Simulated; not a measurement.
The elements of this relaxed trial crystal are hidden behind letters.

```
lattice vectors (Å)
   6.2667    0.0000    0.0000
   0.0000    6.2667    0.0000
   0.0000    0.0000    6.2667
fractional positions
X 0.6898 0.6898 0.6898
X 0.3102 0.3102 0.6898
X 0.3102 0.6898 0.3102
X 0.6898 0.3102 0.3102
Z 0.0000 0.0000 0.5000
Z 0.5000 0.0000 0.0000
Z 0.0000 0.5000 0.0000
```

Level of theory: DFT PBE, scalar-relativistic, plane waves, PAW. The final run on the 7-atom cell used 420 eV, a Γ-centred 6×6×6 mesh, 0.10 eV smearing and no spin polarisation.

* Space group: P-43m (No. 215)
* Conventional cell: a = 6.267 Å
* Volume per atom: 35.16 Å³
* Density: 5.68 g/cm³
* Energy over the elements: −0.15 eV/atom
* Gap on the 6×6×6 mesh of the 7-atom cell: 0 eV (a metal)

Energies are uncorrected and count from the elements' standard states at the same level.

Question: X is a p-block element of period 5 and Z is a p-block element of period 5. Which elements are they?

Answer: X = In, Z = Te, so the formula is In4Te3. Density times volume gives a mean mass of 5.68 × 35.16/1.6605 = 120.3 u per atom, and this set has 120.3 u. Around In lie 3 Te at 3.00 Å and 3 In at 3.36 Å; Te is surrounded by 4 In at 3.00 Å. Other sets within the hints have nearly the same mass, so mass alone doesn't settle it; this one was computed.

Spin–orbit coupling, which can matter for Te, is left out. Symmetry constrained the relaxation, so the result can be a saddle point. Another cell of the same search, in R-3m, lies 111 meV/atom lower, so this cell isn't the stable form at this level.

Time and hardware: 3 of the runs behind this (PBE cell relaxation; inputs of 7 atoms) needed 14 s to 6.9 min of wall time each, on one thread of Intel Xeon 6975P-C (Granite Rapids). Launch command: `dft run input.yaml --threads 1 --pin off --max-ram 2560MiB --backend cpu --events-out ev --progress --plain --runs-dir out`. The hosts were shared with other jobs. The program was a development build.
